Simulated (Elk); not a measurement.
# Band table of a virtual crystal with nuclear charges 18.56, 35.44

```
cell (Å)
  0.0000 2.8018 2.8018
  2.8018 0.0000 2.8018
  2.8018 2.8018 0.0000
atom  nuclear charge  fractional position
  1  18.56  0.0000 0.0000 0.0000
  2  35.44  0.5000 0.5000 0.5000
```

This is a prototype cell at a chosen volume, and whether it is the ground state is a separate question.

Computed with Elk 11.2.3 (with local patches); functional LDA, scalar-relativistic. Settings: a Γ-centred 9×9×9 k mesh, Fermi–Dirac smearing of 0.027 eV, R·Kmax = 7.5, lmax = 8, sphere radii Z=18.56 2.40, Z=35.44 2.40 bohr, no spin polarisation. Methods: all-electron APW+lo with Dirac cores.

This run: nuclear charges 18.56 and 35.44.

Fractional nuclear charges stand for the mean of neighbouring elements (virtual-crystal approximation).

The Elk basis is close to the shipped one, so empty levels can be off by a tenth of an eV or more.

Path points, in fractions of the reciprocal vectors: Γ (0.000, 0.000, 0.000), X (0.500, 0.000, 0.500), U (0.625, 0.250, 0.625), K (0.375, 0.375, 0.750), L (0.500, 0.500, 0.500), W (0.500, 0.250, 0.750). The distance column jumps between branches of the path. Levels in eV from the valence-band top; bands 6 to 14, counted from the lowest band of the run. The gap is 5.61 eV.

```
# k(1/Å) point b6 b7 b8 b9 b10 b11 b12 b13 b14
0.000 Γ -22.20 -13.85 -6.90 -6.90 -6.90 0.00 0.00 0.00 6.92
0.160 - -22.19 -13.87 -6.93 -6.93 -6.84 -0.30 -0.02 -0.02 7.17
0.320 - -22.16 -13.92 -6.99 -6.99 -6.72 -0.91 -0.05 -0.05 7.48
0.481 - -22.11 -13.97 -7.08 -7.08 -6.74 -1.33 -0.08 -0.08 6.87
0.641 - -22.06 -13.97 -7.18 -7.18 -7.03 -1.29 -0.09 -0.09 6.34
0.801 - -22.02 -13.92 -7.50 -7.27 -7.27 -0.90 -0.08 -0.08 5.94
0.961 - -22.00 -13.86 -7.90 -7.33 -7.33 -0.47 -0.06 -0.06 5.69
1.121 X -21.99 -13.83 -8.06 -7.35 -7.35 -0.28 -0.05 -0.05 5.61
1.253 - -21.98 -13.85 -8.03 -7.33 -7.32 -0.28 -0.17 -0.11 5.79
1.386 - -21.98 -13.90 -7.97 -7.27 -7.23 -0.49 -0.29 -0.28 6.28
1.518 U -21.98 -13.96 -7.87 -7.17 -7.10 -0.91 -0.52 -0.30 7.03
2.204 K -21.98 -13.96 -7.87 -7.17 -7.10 -0.91 -0.52 -0.30 7.03
2.353 - -21.99 -14.04 -7.72 -7.05 -6.91 -1.36 -0.77 -0.30 8.08
2.502 - -22.01 -14.08 -7.55 -6.93 -6.74 -1.67 -0.95 -0.28 8.92
2.650 - -22.04 -14.09 -7.37 -6.85 -6.64 -1.75 -0.99 -0.25 8.38
2.799 - -22.08 -14.06 -7.21 -6.82 -6.63 -1.57 -0.88 -0.19 8.05
2.948 - -22.12 -14.00 -7.08 -6.83 -6.70 -1.16 -0.64 -0.12 7.94
3.096 - -22.16 -13.93 -6.98 -6.86 -6.80 -0.64 -0.34 -0.06 7.71
3.245 - -22.19 -13.87 -6.92 -6.89 -6.87 -0.19 -0.10 -0.02 7.15
3.394 Γ -22.20 -13.85 -6.90 -6.90 -6.90 0.00 0.00 0.00 6.92
3.555 - -22.19 -13.87 -6.90 -6.90 -6.88 -0.19 -0.08 -0.08 7.19
3.717 - -22.16 -13.94 -6.89 -6.89 -6.82 -0.66 -0.30 -0.30 7.73
3.879 - -22.11 -14.03 -6.88 -6.88 -6.74 -1.22 -0.57 -0.57 7.91
4.041 - -22.06 -14.13 -6.87 -6.87 -6.65 -1.72 -0.83 -0.83 8.12
4.203 - -22.03 -14.19 -6.86 -6.86 -6.57 -2.06 -1.01 -1.01 8.42
4.365 L -22.01 -14.22 -6.86 -6.86 -6.55 -2.18 -1.07 -1.07 8.59
4.497 - -22.01 -14.20 -6.93 -6.88 -6.60 -2.09 -1.04 -1.00 8.59
4.629 - -22.01 -14.16 -7.11 -7.00 -6.69 -1.85 -0.94 -0.84 8.59
4.761 - -22.00 -14.09 -7.33 -7.23 -6.71 -1.59 -0.77 -0.63 8.54
4.893 - -21.99 -14.03 -7.53 -7.48 -6.71 -1.39 -0.54 -0.44 8.46
5.025 - -21.98 -13.98 -7.67 -7.65 -6.71 -1.28 -0.34 -0.31 8.39
5.158 W -21.98 -13.96 -7.72 -7.72 -6.71 -1.24 -0.26 -0.26 8.36
5.298 - -21.98 -13.94 -7.85 -7.58 -6.81 -1.07 -0.29 -0.21 7.25
5.438 - -21.98 -13.90 -7.96 -7.46 -7.05 -0.65 -0.29 -0.14 6.38
5.578 - -21.98 -13.85 -8.03 -7.38 -7.27 -0.28 -0.22 -0.08 5.81
5.718 X -21.99 -13.83 -8.06 -7.35 -7.35 -0.28 -0.05 -0.05 5.61
```

Run time: the Elk run behind this (2 atoms in its input) needed 23 s (wall time) on one thread of Arm Neoverse N1. Command: `OMP_NUM_THREADS=1 elk`. The host was shared with other jobs, which can slow a run.
